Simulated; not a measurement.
**One slab under several functionals: bcc W (110), 5 layers**

All-electron LAPW, scalar-relativistic, no spin–orbit coupling; no spin polarisation. Each functional has its own bulk lattice constant and relaxed 1×1 slab, with 16 to 20 Å of vacuum and a dipole correction.

| functional | area (Å²) | γ (J/m²) | Φ (eV) | Δd12 (%) |
| --- | --- | --- | --- | --- |
| LDA | 6.95 | 3.69 | 5.07 | -3.5 |
| PBEsol | 7.03 | ? | 4.87 | -3.6 |
| PBE | 7.17 | ? | 4.78 | -3.5 |
| r²SCAN | 7.10 | 3.58 | 4.85 | -3.7 |

Problem. Give the missing entry: row "PBE", column "γ (J/m²)".

Solution. 3.30.

Problem. Give the missing entry: row "PBEsol", column "γ (J/m²)".

Solution. 3.57.

Timing: 12 timed runs behind this needed 34 s to 12 min of wall time each (median 5.7 min), on 2 threads of various Arm Neoverse and Intel Xeon processors. Shared hosts; development build.
